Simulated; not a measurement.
Level of theory: DFT PBE, scalar-relativistic, plane waves, PAW. All cells share a 420 eV cutoff and Γ-centred k meshes spaced at most about 0.3 Å⁻¹ (about 0.25 or finer for metals, 2π included). No spin polarisation.

Each guess is relaxed in cell and atoms at zero pressure, on a coarse mesh first where it starts far from rest and then on a converged one. The steps can't lower the symmetry of the start, but it can rise. Energies are static (0 K, no zero-point motion).

Two unrelaxed guesses for Lu₂SiF₃:

Guess 1.

```
CELL_PARAMETERS angstrom
5.15080 0.00000 0.00000
-2.57540 4.46072 0.00000
0.00000 0.00000 4.22952
ATOMIC_POSITIONS crystal
Lu 0.33333 0.66667 0.00000
Lu 0.66667 0.33333 0.00000
Si 0.00000 0.00000 0.00000
F 0.50000 0.00000 0.50000
F 0.00000 0.50000 0.50000
F 0.50000 0.50000 0.50000
```

Guess 2.

```
CELL_PARAMETERS angstrom
-2.45480 2.45480 3.98808
2.45480 -2.45480 3.98808
2.45480 2.45480 -3.98808
ATOMIC_POSITIONS crystal
Lu 0.80979 0.80979 0.00000
Lu 0.19021 0.19021 0.00000
Si 0.50000 0.50000 0.00000
F 0.75000 0.25000 0.50000
F 0.25000 0.75000 0.50000
F 0.00000 0.00000 0.00000
```

Task: Where do they end, and which end is lower?

Result: Guess 1 ends lower, by 265 meV/atom. Guess 1: P6/mmm at 16.2 Å³/atom → P6/mmm at 15.2 Å³/atom; Guess 2: I4/mmm at 16.0 Å³/atom → I4/mmm at 18.4 Å³/atom. The shortest distance is 2.38 Å (Lu–F) in the end of guess 1 and 2.08 Å (Lu–F) in the end of guess 2. End of guess 1. Conventional cell: a = 5.418 Å, c = 3.580 Å. Lu is surrounded by 6 F at 2.38 Å, 3 Lu at 3.13 Å and 3 Si at 3.13 Å; Si is surrounded by 6 Lu at 3.13 Å, 12 F at 3.25 Å and 2 Si at 3.58 Å; around F lie 4 Lu at 2.38 Å, 4 F at 2.71 Å and 4 Si at 3.25 Å. End of guess 2. Conventional cell: a = 4.694 Å, c = 10.042 Å. Lu is surrounded by 1 F at 2.08 Å, 4 F at 2.39 Å and 1 Si at 2.94 Å; around Si lie 2 Lu at 2.94 Å and 12 F at 3.32–3.44 Å; F on a site of symmetry -4m2 is surrounded by 4 Lu at 2.39 Å, 8 F at 3.32–3.44 Å and 4 Si at 3.44 Å; 1 more site not described.

Ends held by symmetry can be saddle points. In P6/mmm, I4/mmm an odd number of electrons in the primitive cell allows no gap without spin; a larger cell or a magnetic state could open one.
